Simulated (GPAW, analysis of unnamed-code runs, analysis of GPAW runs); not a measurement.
# Charge-transition level of the Ti on the Ga site in GaAs (PBE) (GPAW), part 2 of 4

Aim: the charge-transition level of the Ti on the Ga site in GaAs, to be set beside the measurement. Set-up: PBE, LCAO dzp, h 0.18, 64-site cell, PBE lattice, k: the zone centre alone then 2x2x2 shifted, dielectric constants 10.9 and 12.9 (handbook). The model is a cell of 64 host atoms with 1 Ga taken out and 1 Ti put in. The level is the Fermi energy at which two charge states have equal formation energy, after a correction for the images of the charge. A larger cell tests how far the defect's images disturb the number.

GPAW 26.7.0; PBE, LCAO dzp, h 0.18, 64-site cell, PBE lattice, k: the zone centre alone then 2x2x2 shifted, dielectric constants 10.9 and 12.9 (handbook).

So far: Starting point; Relaxation, charge +1.

### 2. Relaxation, charge +1 (continued)

Level of this step: GPAW LCAO dzp PAW DFT, PBE; relaxation of all atoms of a defect supercell (GPAW).

The steps of the relaxation:

| step | energy less that of the first step (eV) |
| --- | --- |
| 0 | 0.0000 |
| 1 | -0.3149 |
| 2 | -0.7605 |
| 3 | -0.7690 |
| 4 | -0.7931 |
| 5 | -0.7961 |
| 6 | -0.8027 |
| 7 | -0.8072 |
| 8 | -0.8105 |
| 9 | -0.8121 |
| 10 | -0.8134 |
| 11 | -0.8147 |
| 12 | -0.8155 |
| 13 | -0.8160 |
| 14 | -0.8165 |
| 15 | -0.8171 |
| 16 | -0.8175 |
| 17 | -0.8177 |

The atoms that moved most (Å):

| atom | dx | dy | dz | length |
| --- | --- | --- | --- | --- |
| Ga12 | -0.023 | -0.069 | 0.003 | 0.073 |
| Ga27 | 0.000 | 0.054 | -0.041 | 0.068 |
| Ga59 | -0.001 | 0.026 | 0.061 | 0.067 |
| As24 | -0.057 | 0.008 | -0.029 | 0.064 |
| Ga49 | -0.034 | 0.026 | -0.045 | 0.062 |
| As30 | -0.034 | 0.039 | -0.029 | 0.059 |
| As21 | -0.044 | 0.032 | -0.020 | 0.058 |
| As55 | -0.034 | 0.027 | -0.038 | 0.058 |

Neighbours of Ti57 at the end:

| atom | distance (Å) |
| --- | --- |
| As16 | 2.482 |
| As23 | 2.483 |
| As61 | 2.484 |
| As38 | 2.484 |
| Ga42 | 4.090 |
| Ga28 | 4.093 |
| Ga51 | 4.094 |
| Ga60 | 4.096 |
| Ga34 | 4.097 |
| Ga59 | 4.098 |
| Ga27 | 4.101 |
| Ga19 | 4.101 |
| Ga58 | 4.102 |
| Ga12 | 4.102 |
| Ga44 | 4.103 |
| Ga50 | 4.104 |

From the first step to the last the energy fell by 0.818 eV, and the largest move was 0.07 Å (Ga12). Judged within 0.08 Å, the space group went from P1 to P-43m.

### 3. Single point, charge +1

The relaxed structure is kept, and the final numbers are taken at the final level and k-points.

This step: GPAW LCAO dzp PAW DFT, PBE; single point of a defect supercell.

The input, run.py:

```python
import numpy as np
from ase.io import read, write
from ase.parallel import parprint, world
from gpaw import GPAW

atoms = read('POSCAR')
calc = GPAW(mode='lcao',
            h=0.18,
            basis='dzp',
            xc='PBE',
            kpts={'size': (2, 2, 2), 'gamma': False},
            charge=1,
            occupations={'name': 'fermi-dirac', 'width': 0.01},
            nbands=140,
            convergence={'density': 1e-05, 'bands': 137},
            maxiter=150,
            symmetry={'point_group': False},
            txt='gpaw.txt')
atoms.calc = calc
energy = atoms.get_potential_energy()
forces = atoms.get_forces()
parprint(f'Energy: {energy:.6f} eV, largest force {np.linalg.norm(forces, axis=1).max():.4f} eV/A')
calc.write('gs.gpw')
write('final.xyz', atoms)
for s in range(calc.get_number_of_spins()):
    parprint('Levels (eV), spin', s, calc.get_eigenvalues(kpt=0, spin=s)[-16:].round(3))
field = calc.get_electrostatic_potential()
if world.rank == 0:
    np.save('potential.npy', field)
field = calc.get_pseudo_density()
if world.rank == 0:
    np.save('density.npy', field)
```

The input, POSCAR:

```
Ga As Ga As Ga As Ga As Ga As Ga As Ga As Ti Ga As
 1.0000000000000000
    11.5333821635829494    0.0000000000000000    0.0000000000000003
     0.0000000000000071   -0.0000000000000071  -11.5333821635829725
     0.0000000000000036   11.5333821635829512    0.0000000000000163
 Ga  As  Ga  As  Ga  As  Ga  As  Ga  As  Ga  As  Ga  As  Ti  Ga  As 
   4   4   4   4   4   4   4   4   4   4   4   4   4   4   1   3   4
Direct
 -0.0010163124601048  0.0000347088125861  0.0004954045499369
 -0.0009679953236315  0.2500713536664778  0.2498385910681418
[... 13 atom lines left out ...]
  0.3744092885116455  0.3760860299675099  0.6240964860011105
[... 6 atom lines left out ...]
  0.3751833259859423  0.6246476079452058  0.3760401483698579
[... 4 atom lines left out ...]
  0.2482019523326623  0.7512038365776710  0.5022232193336568
[... 5 atom lines left out ...]
  0.4979644555726589  0.2490015157104478  0.2495247707205054
[... 3 atom lines left out ...]
  0.6237389482085081  0.3756980266969572  0.3765844596491476
[... 3 atom lines left out ...]
  0.5004695559491318  0.2495755996960557  0.7512115298977007
[... 1 atom line left out ...]
  0.7509547578634440  0.2489751661110255  0.5025170013268259
[... 6 atom lines left out ...]
  0.7500905690367291  0.5015406762696744  0.2493267368768675
[... 5 atom lines left out ...]
  0.4992588538496133  0.5003745976806495  0.5005389709731598
[... 1 atom line left out ...]
  0.7504456470131556  0.4989600941318545  0.7518055239146193
  0.7500668370562814  0.7517567359708893  0.4986832490611972
  0.6234935813282760  0.6247953044297099  0.6249073227415706
[... 2 atom lines left out ...]
  0.8743860774719279  0.8759258443632109  0.6252147659485769
```

The run is started by

```bash
$ OMP_NUM_THREADS=1 mpirun -n 4 gpaw python run.py > stdout
```

Output:

```text
__  _  _
 | _ |_)|_||  |
 |__||  | ||/\| - 26.7.0

Input parameters:
  mode=LCAO(),
  basis={'default': 'dzp'},
  charge=1,
  convergence={'density': 1e-05, 'bands': 137},
  h=0.18,
  kpts=MonkhorstPack(size=(2, 2, 2), gamma=False),
  maxiter=150,
  nbands=140,
  occupations=Occupations(name='fermi-dirac', width=0.01),
  symmetry=Symmetry(point_group=False),
  xc=XC(name='PBE')

                    Ga  As        Ga   As
           Ga            Ga
               As             As
             Ga Ga         Ga  Ga
                 As  As         As As
       Ga         Ga  Ga        Ga
            As         As As         As
         Ga         Ga Gas        Ga   As
           Ga As         Ti As
              Gas  As        Gas As
             Ga Ga         Ga  Ga
                 As  As         As As
       Ga         Ga  Ga        Ga
            As         As As         As
         Ga            Ga
              As            As
              Ga   As        Ga  As

Atoms  # Å, Bohr magnetons
|    | symbol |         x |         y |          z |    initial magnetic moments |
|----|--------|-----------|-----------|------------|-----------------------------|
|  0 |     Ga | -0.011722 |  0.005714 |  -0.000400 | ( 0.0000,  0.0000,  0.0000) |
|  1 |     Ga | -0.011164 |  2.881484 |  -2.884168 | ( 0.0000,  0.0000,  0.0000) |
|  2 |     Ga |  2.869908 |  2.880727 |  -0.001851 | ( 0.0000,  0.0000,  0.0000) |
|  3 |     Ga |  2.872688 |  0.006281 |  -2.879267 | ( 0.0000,  0.0000,  0.0000) |
|  4 |     As |  1.428850 |  1.444384 |  -1.441787 | ( 0.0000,  0.0000,  0.0000) |
|  5 |     As |  1.425959 |  4.323745 |  -4.333453 | ( 0.0000,  0.0000,  0.0000) |
|  6 |     As |  4.312024 |  4.327512 |  -1.440487 | ( 0.0000,  0.0000,  0.0000) |
|  7 |     As |  4.318749 |  1.443072 |  -4.326252 | ( 0.0000,  0.0000,  0.0000) |
|  8 |     Ga | -0.004392 |  5.766413 |  -0.001356 | ( 0.0000,  0.0000,  0.0000) |
|  9 |     Ga | -0.010522 |  8.660633 |  -2.877361 | ( 0.0000,  0.0000,  0.0000) |
| 10 |     Ga |  2.869076 |  8.656048 |  -0.006292 | ( 0.0000,  0.0000,  0.0000) |
| 11 |     Ga |  2.853888 |  5.747148 |  -2.873622 | ( 0.0000,  0.0000,  0.0000) |
| 12 |     As |  1.427986 |  7.211592 |  -1.441929 | ( 0.0000,  0.0000,  0.0000) |
| 13 |     As |  1.427873 | 10.101830 |  -4.319788 | ( 0.0000,  0.0000,  0.0000) |
| 14 |     As |  4.313732 | 10.096466 |  -1.442425 | ( 0.0000,  0.0000,  0.0000) |
| 15 |     As |  4.318205 |  7.197943 |  -4.337544 | ( 0.0000,  0.0000,  0.0000) |
| 16 |     Ga | -0.008992 |  0.000986 |  -5.769320 | ( 0.0000,  0.0000,  0.0000) |
| 17 |     Ga | -0.007904 |  2.884235 |  -8.655674 | ( 0.0000,  0.0000,  0.0000) |
[...]
| 20 |     As |  1.427310 |  1.437134 |  -7.216222 | ( 0.0000,  0.0000,  0.0000) |
| 21 |     As |  1.433272 |  4.326391 | -10.094390 | ( 0.0000,  0.0000,  0.0000) |
[...]
| 56 |     Ti |  5.758143 |  5.772907 |  -5.771011 | ( 0.0000,  0.0000,  0.0000) |
[...]
Unit cell  # Å
| periodic |         x |         y |          z |   lengths |    angles |
|----------|-----------|-----------|------------|-----------|-----------|
|      yes | 11.533382 |  0.000000 |   0.000000 | 11.533382 | 90.000000 |
|      yes |  0.000000 | -0.000000 | -11.533382 | 11.533382 | 90.000000 |
|      yes |  0.000000 | 11.533382 |   0.000000 | 11.533382 | 90.000000 |

Number of symmetries: 1
Symmetry operations  # r_c * U_cc + t_c -> r_c
|   | kind |            matrix            |
|---|------|------------------------------|
| 0 |  E   |  1, 0, 0,  0, 1, 0,  0, 0, 1 |

BZ-sampling:
  Number of BZ points: 8
  Number of IBZ points: 4

  Monkhorst-Pack size: [2, 2, 2]
  Monkhorst-Pack shift: [0, 0, 0]

K-points  # in reciprocal-cell coordinates
|   |                                coordinates |     weight |
|---|--------------------------------------------|------------|
| 0 | (  0.25000000,  -0.25000000,  -0.25000000) | 0.25000000 |
| 1 | (  0.25000000,  -0.25000000,   0.25000000) | 0.25000000 |
| 2 | (  0.25000000,   0.25000000,  -0.25000000) | 0.25000000 |
| 3 | (  0.25000000,   0.25000000,   0.25000000) | 0.25000000 |

basis functions: 848
Spin-components: 1 (collinear spins)
Bands:           140
Projectors:      321
Spin-degeneracy: 2
Datatype:        <class 'complex'>

Density:
  Valence electrons: 265.0
  Components: 1
  Grid points: [64 64 64]
  Charge: 1.0  # |e|

Potential:
  Grid points: [64 64 64]

species:
  Ga:
    name:    Gallium
    Z:       31.0
    valence: 3
    core:    28
    charge:  0.0  # [|e|]
    compensation charges:
      type: gauss
      rc: 0.37  # [Å]
      lmax: 2
    cutoffs:
      filter: 2.06  # [Å]
      core: 4.17  # [Å]
    projectors
    | kind |    occ | energy [eV] | rcut [Å] |
    |------|--------|-------------|----------|
    |   4s |  2.000 |      -8.945 |    1.164 |
    |   4p |  1.000 |      -2.580 |    1.164 |
    |    s |        |      18.266 |    1.164 |
    |    p |        |      24.631 |    1.164 |
    |    d |        |       0.000 |    1.164 |

    LCAO basis set for Ga:
      Name: dzp
      File: <dir>
      Number of radial functions: 5
      Number of spherical harmonics: 13
        l=0, rc=7.2656 Bohr: 4s-sz confined orbital
[...]
|    s |        |      12.725 |    1.058 |
    |    p |        |      22.016 |    1.058 |
    |    d |        |       0.000 |    1.058 |

    LCAO basis set for As:
      Name: dzp
      File: <dir>
      Number of radial functions: 5
      Number of spherical harmonics: 13
        l=0, rc=6.1250 Bohr: 4s-sz confined orbital
        l=1, rc=7.9531 Bohr: 4p-sz confined orbital
        l=0, rc=3.4219 Bohr: 4s-dz split-valence wave
        l=1, rc=4.6094 Bohr: 4p-dz split-valence wave
        l=2, rc=7.9531 Bohr: d-type Gaussian polarization
      Number of RI-basis functions 0

  Ti:
    name:    Titanium
    Z:       22.0
    valence: 12
    core:    10
    charge:  0.0  # [|e|]
    compensation charges:
      type: gauss
      rc: 0.38  # [Å]
      lmax: 2
    cutoffs:
      filter: 2.23  # [Å]
      core: 1.02  # [Å]
    projectors
    | kind |    occ | energy [eV] | rcut [Å] |
    |------|--------|-------------|----------|
    |   3s |  2.000 |     -62.623 |    1.270 |
    |   4s |  2.000 |      -4.466 |    1.270 |
    |   3p |  6.000 |     -38.862 |    1.058 |
    |   4p |  0.000 |      -1.466 |    1.058 |
    |   3d |  2.000 |      -4.258 |    1.058 |
    |    d |        |      22.953 |    1.058 |

    LCAO basis set for Ti:
      Name: dzp
      File: <dir>
      Number of radial functions: 11
      Number of spherical harmonics: 29
        l=0, rc=3.4375 Bohr: 3s-sz confined orbital
        l=0, rc=9.9062 Bohr: 4s-sz confined orbital
        l=1, rc=3.8906 Bohr: 3p-sz confined orbital
        l=1, rc=13.1094 Bohr: 4p-sz confined orbital
        l=2, rc=6.6250 Bohr: 3d-sz confined orbital
        l=0, rc=2.1406 Bohr: 3s-dz split-valence wave
        l=0, rc=6.0156 Bohr: 4s-dz split-valence wave
        l=1, rc=2.3125 Bohr: 3p-dz split-valence wave
        l=1, rc=8.1094 Bohr: 4p-dz split-valence wave
        l=2, rc=3.8594 Bohr: 3d-dz split-valence wave
        l=1, rc=9.9062 Bohr: p-type Gaussian polarization
      Number of RI-basis functions 0

Reference energy: -3630743.986884  # eV

eigensolver:
  <gpaw.new.lcao.eigensolver.LCAOEigensolver object at 0x48e9cd20fc80>
density mixing:
  MSR1-Mixer
  Pratt-step length: 0.05
  Maximum mixing coefficient: 0.75
  Old densities: 10
  SVD Regularization: 0.005
  Good broyden scale: 1.0
  Trust region scale: 1.0
  Backstep threshold: 4.0
  History deletion threshold: 6.0
  Fourier metric: weight=20.0, sigma=0.015

occupation numbers:
  Fermi-Dirac:
    width: 0.0100  # eV

FastPoissonSolver using
    Stencil: 6*3+1=19 point O(h^6) finite-difference Laplacian
    FFT axes: [np.int64(0), np.int64(1), np.int64(2)]
    FST axes: []

xc functional:
  name: PBE with 2 nearest neighbor stencil
interpolation: tri-quintic # 5. degree polynomial

convergence criteria:
- Maximum integral of absolute [dens]ity change: 1e-05 electrons / valence electron
- Maximum [total energy] change in last 3 cyles: 0.0005 eV / valence electron
- Maximum integral of absolute [eigenst]ate change: 4e-08 eV^2 / valence electron
maximum number of iterations: 150

SCF iterations
|iter     | |      energy | eigst |  dens |
|---------|-|-------------|-------|-------|
|iter:   1| | -266.894855 |      c|       |
|iter:   2| | -266.583891 |      c| -1.01 |
|iter:   3| | -266.342606 |      c| -1.04 |
|iter:   4| | -279.595395 |      c| -1.56 |
|iter:   5| | -265.748441 |      c| -1.28 |
|iter:   6| | -265.691460 |      c| -1.97 |
|iter:   7| | -265.653479c|      c| -2.23 |
|iter:   8| | -265.649460c|      c| -2.69 |
|iter:   9| | -265.649349c|      c| -3.22 |
|iter:  10| | -265.649355c|      c| -3.49 |
|iter:  11| | -265.649362c|      c| -3.82 |
|iter:  12| | -265.649360c|      c| -4.30 |
|iter:  13| | -265.649358c|      c| -4.59 |
|iter:  14| | -265.649357c|      c| -4.74 |
|iter:  15| | -265.649357c|      c| -5.16c|

Converged in 15 steps
Energy contributions relative to reference atoms: (reference = -3630743.986884)

Energy contributions:
  Kinetic:         774.784501
  Coulomb:        -715.408097
  Zero:              1.821389
  External:          0.000000
  Xc:             -326.847150
  Entropy:          -0.000000
  Spinorbit:         0.000000
  ----------------------------
  Free energy:    -265.649357
  Extrapolated:   -265.649357

dipole moment: (237.862177, -169.474098, 228.359671)  # |e|*Ang

Fermi level: 4.334
Eigenvalues  # (at kpt = [0.250, -0.250, -0.250])
| band index |      eig [eV] | occ [0-2] |
|------------|---------------|-----------|
|          0 |       -53.143 |     2.000 |
|        ... |               |           |
|        124 |         3.308 |     2.000 |
|        125 |         3.380 |     2.000 |
|        126 |         3.380 |     2.000 |
|        127 |         3.616 |     2.000 |
|        128 |         3.617 |     2.000 |
|        129 |         3.695 |     2.000 |
|        130 |         4.048 |     2.000 |
|        131 |         4.049 |     2.000 |
|        132 |         4.919 |     0.000 |
|        133 |         4.921 |     0.000 |
|        134 |         5.239 |     0.000 |
|        135 |         5.520 |     0.000 |
|        136 |         5.690 |     0.000 |
|        137 |         5.692 |     0.000 |
|        138 |         5.850 |     0.000 |
|        139 |         6.306 |     0.000 |

Gap: 0.870 eV
Transition (v -> c):
  (s=0, k=3, n=131, [0.25, 0.25, 0.25]) -> (s=0, k=0, n=132, [0.25, -0.25, -0.25])
Direct/indirect transitions are different
Direct gap: 0.870 eV
Transition at: (s=0, k=0, n=131, [0.25, -0.25, -0.25])

Forces  # eV/Ang
|        x |        y |        z |
|----------|----------|----------|
| -0.00121 | -0.00279 | -0.00118 |  # Ga   0
|  0.01356 |  0.01067 | -0.00871 |  # Ga   1
|  0.00427 |  0.01329 | -0.01143 |  # Ga   2
|  0.00442 |  0.01891 | -0.01566 |  # Ga   3
| -0.00825 | -0.00496 | -0.00144 |  # As   4
| -0.02892 |  0.00089 |  0.00223 |  # As   5
|  0.00255 | -0.00212 |  0.02492 |  # As   6
| -0.01071 | -0.03036 | -0.01139 |  # As   7
| -0.01235 |  0.00596 |  0.00187 |  # Ga   8
| -0.01169 | -0.01049 | -0.01028 |  # Ga   9
[...]
|  0.01870 |  0.01565 | -0.00650 |  # Ga  59
|  0.04901 |  0.04743 | -0.05418 |  # As  60
|  0.01151 | -0.04391 |  0.03626 |  # As  61
| -0.03562 | -0.03267 | -0.01400 |  # As  62
| -0.04212 |  0.02396 |  0.04261 |  # As  63

# Writing to gs.gpw (mode='')
```

[end of part 2 of 4]

[Logs are printed without paths, hosts, clocks, repeated set-up lines and the standing remarks that a program may print on its own settings, such as how far it seeks lower states.]

[Hosts, paths, dates, database ids (printed as entryN), source tags and the programs' standing remarks are cut or masked in the printed files.]

[For some hosts the program warned that the k-mesh of the response run may be too coarse for force constants and the static dielectric constant; such warnings are not shown here.]
